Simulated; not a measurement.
An input:

```yaml
crystal:
  lattice:
    - [-1.9213693821, 1.9215388262, 1.3870751397]
    - [1.9215388262, -1.9213693821, 1.3870751397]
    - [3.5099327286, 3.5099327286, -1.3867648024]
  atoms:
    - { symbol: Nb, position: [0.0001905207, 0.9998094793, 0.0] }
    - { symbol: Nb, position: [0.7498094793, 0.2501905207, 0.5] }
hamiltonian:
  xc: revpbe
  pseudopotentials:
    kind: paw
    paw:
      Nb: "pseudopotentials/Nb.paw"
basis:
  ecutwfc: 420
  fft_grid_basis: typed
kpoints:
  mp_grid: { grid: [15, 15, 7], shift: [0, 0, 0] }
magnetization:
  spin_polarized: false
scf:
  occupations: { method: fermi_dirac, width: 0.1 }
  lower_state_search: "off"
output:
  stress: true
  write_density: true
  write_potential: true
  elf: true
  volumetric_format: npy
```

Output

```
Engine: dft, aarch64-unknown-linux-gnu
Pseudopotentials: kind: paw
Pseudopotential: Nb, paw, valence charge 13, recommended cutoff 420 eV (normal) 
Functional definition: revPBE
  parameter kappa = 1.245
  parameter beta = 0.06672455060314922
  exchange = pbe_x(kappa = kappa, mu = beta*pi^2/3)
  correlation = pbe_c(beta = beta)
Crystal: 2 atoms, lattice volume = 37.420 Å³
Basis set: ecut = 420 eV, 737 PW (Γ)
Bands: 17, of which v1, the nominal top of the filled ones, is band 13 counted from 1 (12 counted from 0)
Symmetry: 4 space group operations
Space group: C2/c (ITA 15), of the structure as read, at distance tolerance 3.3e-5 Å
k-points: 424 of 1575
Non-local potential: Nb, projectors of the file, l = 0: 3, l = 1: 2, l = 2: 2, l = 3: 1
PAW form: soft (Blöchl's): semilocal exchange-correlation on the pseudo side does not see the compensation charge
PAW frozen core: Nb, regenerated for the run's functional, and the local potential with it (the file was generated under x = pbe(κ = 0.804, μ = 0.2195149727645171), c = pbe(β = 0.06672455060314922))
PAW one-centre angular grid: Nb, 590 points (default); XC on 64 Gauss nodes
Initial density: superposition of atomic densities (neutral atoms: chi_scale 0, normalization atom), corrected by the library's trained network
Initial wavefunctions: pseudopotential atomic-orbital guess
Functional: x = revpbe(κ = 1.245, μ = 0.2195149727645171), c = pbe(β = 0.06672455060314922)
SCF iter   1: F=—  HF=-9114.138229 eV  |F-HF|=—  |Δ(HF+E_count)|=         —  Δρ=4.00e-3  dr2=3.44e-3  ethr=1.77e-3  ⟨swp⟩=5.1  Hψ=31534  notcnv=0
SCF iter   2: F=—  HF=-9114.138269 eV  |F-HF|=—  |Δ(HF+E_count)|=   3.97e-5  Δρ=2.32e-3  dr2=1.25e-3  ethr=1.32e-5  ⟨swp⟩=1.6  Hψ=11805  notcnv=0
SCF iter   3: F=—  HF=-9114.138250 eV  |F-HF|=—  |Δ(HF+E_count)|=   1.87e-5  Δρ=2.93e-4  dr2=2.77e-5  ethr=4.81e-6  ⟨swp⟩=2.2  Hψ=9751  notcnv=0
SCF iter   4: F=—  HF=-9114.138241 eV  |F-HF|=—  |Δ(HF+E_count)|=   9.03e-6  Δρ=5.40e-5  dr2=6.60e-7  ethr=1.06e-7  ⟨swp⟩=2.0  Hψ=12642  notcnv=0
iter 5 did not close the SCF: its close was put off for the readings that it lacked (scf_convergence_deferred on its scf_iter line)
SCF iter   5: F=-9114.138241 eV  HF=-9114.138241 eV  |F-HF|=8.37e-9  |Δ(HF+E_count)|=   9.73e-8  Δρ=1.45e-5  dr2=4.44e-8  ethr=2.54e-9  ⟨swp⟩=2.4  Hψ=11186  notcnv=0
SCF iter   6: F=-9114.138241 eV  HF=-9114.138241 eV  |F-HF|=3.57e-10  |Δ(HF+E_count)|=   3.76e-9  Δρ=2.04e-6  dr2=9.51e-10  ethr=1.71e-10  ⟨swp⟩=4.9  Hψ=39613  notcnv=0
SCF 1 converged in 6 iterations: F = -9114.138241 eV  dr2 = 9.51e-10
SCF converged after 6 iterations
Free energy (F): -9114.138241 eV
Harris-Foulkes:  -9114.138241 eV  (|F-HF|=3.57e-10)
Internal energy: -9114.061972 eV  (E = F + TS)
E sigma→0 (E₀):  -9114.100107 eV
Entropy (-TS):   -0.076269 eV (-38.134 meV/atom)
Fermi energy:    17.255768 eV
--- Per-component energies (eV) ---
  E_band       = -153.914793
  E_kinetic    = 788.354200
  E_local      = -1438.302339  (includes V_loc(G=0)·N_el)
  E_nonlocal   = 238.434671
  E_hartree    = 448.489637
  E_xc         = -351.018260
  E_vxc        = -425.322723  (∫ρ·V_xc dr)
  E_paw        = -6156.167501  (= ΣΔE_a)
  E_vpaw       = -214.057024  (= ΣTr[D̂ρ^β])
  E_aug_tail   = 0.000015  (compensation charges beyond the density's cutoff)
  E_ewald      = -2643.728611
  E_core_change = -0.123784  (= ΣΔE_core)
  E_smearing   = -0.076269  (= −TS)
  E_closure    = -0.000000  (closes the sum)
  Σ components = -9114.138241   (vs F -9114.138241, Δ=0.00e0)
--- Stress (GPa, compression-positive) ---
       -0.018936       0.135782       0.023474
        0.135782      -0.018936       0.023474
        0.023474       0.023474       0.193107
  P = ⅓ Tr σ = 0.0517 GPa (0.517 kbar)
--- Band table (eV; the first three rows and the last of 424) ---
  k-point 0: bands = ["-37.3500", "-37.1647", "-13.9697", "-13.0120", "-12.7897", "-12.7874", "-12.5879", "-12.5837", "11.2528", "13.6161", "16.3933", "16.5181", "18.0840", "18.2672", "18.4920", "19.1036", "19.1462"]
  k-point 1: bands = ["-37.3410", "-37.1741", "-13.9145", "-13.0030", "-12.8498", "-12.8047", "-12.5838", "-12.5820", "11.4350", "13.6188", "16.3540", "16.5239", "17.9046", "18.1532", "18.3519", "19.1400", "19.1868"]
  k-point 2: bands = ["-37.3157", "-37.2002", "-13.7584", "-13.0223", "-12.9772", "-12.8425", "-12.5776", "-12.5764", "11.9417", "13.5605", "16.2813", "16.5732", "17.3235", "17.4952", "18.6068", "19.2523", "19.3379"]
  k-point 423: bands = ["-37.1618", "-37.1574", "-13.8986", "-13.8886", "-13.0740", "-13.0505", "-12.7121", "-12.7114", "13.5309", "13.5794", "15.1218", "15.1294", "18.8572", "18.8699", "20.2153", "20.2387", "22.0951"]
```

Time and hardware: the revPBE equation of state behind this (2 atoms in its input) took 8.2 s of wall time on 2 threads (processor not recorded). The program was a development build.
